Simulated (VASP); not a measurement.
Input of a VASP 6.6.1 run:

INCAR

```
SYSTEM = CaF2
ALGO = Fast
EDIFF = 1E-7
ENCUT = 520
GGA = PE
ISIF = 2
ISMEAR = -1
LASPH = .TRUE.
LCHARG = .TRUE.
LELF = .TRUE.
LREAL = .FALSE.
LVHAR = .TRUE.
LWAVE = .FALSE.
NBANDS = 60
NELM = 100
PREC = Accurate
SIGMA = 0.1
```

Contents of KPOINTS:

```
k-points
0
G
  3 3 3
  0 0 0
```

Contents of POSCAR:

```
CaF2
1.0
    5.4074760000      0.2397060000      0.3785640000
   -0.5353130000      5.4478340000     -0.6241870000
    0.3483580000      0.0847350000      5.6224710000
Ca F
4 8
Direct
    0.2906812343      0.1169626653      0.2481121066
    0.7522944526      0.5556963114      0.3044461797
    0.2900473122      0.5057621148      0.8172287001
    0.7616832596      0.0698992188      0.7218694987
    0.6461673755      0.9466206192      0.4374084950
    0.6211683572      0.7628134753      0.8785157410
    0.1332652393      0.4523231806      0.5187103370
    0.9614570464      0.2332099682      0.1417806522
    0.0982013651      0.9042090994      0.9593847729
    0.9040060345      0.4382409811      0.7986099320
    0.3170656462      0.6992843503      0.1953195599
    0.3818782304      1.0787944013      0.6148424937
```

Potentials or basis: VASP PAW PBE potentials, release 64 (Ca_sv, F).

The run is started by

```sh
$ cat potpaw_PBE.64/Ca_sv/POTCAR potpaw_PBE.64/F/POTCAR > POTCAR
$ mpirun -np 1 vasp_std > vasp.out
```

Question: What does it give for the band gap on the k mesh?

Answer: 2.14 eV, indirect (least direct gap 2.17 eV).

Question: Estimate the largest force.

Answer: 10.436 eV/Å.

Question: What does it give for the pressure?

Answer: 17.3 GPa.

Stress tensor (GPa, compression positive):
```
17.11 -1.19 -9.94
-1.19  8.93  1.71
-9.94  1.71 25.95
```

Caveat: so large a pressure means that the cell lies far from this level's equilibrium, or that cutoff or potentials fall short.

Timing: the PBE single point behind this (12 atoms in its input) took 7.7 min on one MPI rank of Intel Xeon Platinum 8259CL (Skylake/Cascade Lake). The host was shared with other jobs, which can slow a run.
